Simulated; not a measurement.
These are results of DFT PBE, scalar-relativistic, plane waves, PAW, not measurements. All cells share a 420 eV cutoff and Γ-centred k meshes spaced at most about 0.3 Å⁻¹ (about 0.25 or finer for metals, 2π included). Spin is collinear in cells that carry moments; the others ran without spin or lost their moments.

Temperature and zero-point effects are left out.

Question: Order these relaxed structures of Mo2F3 by energy, lowest first, with the energy over the lowest of them.
1.
(no moments)
```
Mo F
1.0
     4.44716    0.00000    0.00000
    -2.22358    3.85136    0.00000
     0.00000    0.00000    4.07232
Mo F
2 3
Direct
  0.33333 0.66667 0.00000
  0.66667 0.33333 0.00000
  0.00000 0.00000 0.00000
  0.33333 0.66667 0.50000
  0.66667 0.33333 0.50000
```

2.
(opposed, unequal moments (Mo +4.0, Mo -2.1 μB))
```
Mo F
1.0
     4.33715    0.00000    0.00000
     0.00000    4.33715    0.00000
     0.00000    0.00000    4.33715
Mo F
2 3
Direct
  0.50000 0.50000 0.50000
  0.00000 0.00000 0.00000
  0.50000 0.00000 0.00000
  0.00000 0.50000 0.00000
  0.00000 0.00000 0.50000
```

3.
(no moments)
```
Mo F
1.0
     2.58769    0.00000    0.00000
     0.00000    2.58769    0.00000
     0.00000    0.00000    9.99584
Mo F
2 3
Direct
  0.50000 0.00000 0.19530
  0.00000 0.50000 0.80470
  0.00000 0.50000 0.34638
  0.50000 0.00000 0.65362
  0.50000 0.50000 0.00000
```

Answer: 1 (0 meV/atom), 3 (395 meV/atom), 2 (681 meV/atom). Forms: cell 1 P6/mmm; cell 3 P-4m2; cell 2 Pm-3m. Counting F atoms around Mo (those within 1.25 times the shortest such distance or 1.15 times the sum of covalent radii; the shortest distance is added where it is long for a bond; a slash parts the counts of unlike sites): cell 1 has Mo 2; cell 3 has Mo 6; cell 2 has Mo 6/12 from 3.1 Å. All come from invented guesses.

No dispersion correction is applied, so the spacing and binding between layers, chains or molecules are poorly described (P-4m2), and this can change margins and order among such cells. In P6/mmm, P-4m2 an odd number of electrons in the primitive cell allows no gap without spin; a larger cell or a magnetic state could open one. Another magnetic order may lie lower. Cells relaxed within their symmetry can be saddle points. Some structure types and database cells were kept out of the candidates from the start, so a known form may be missing.
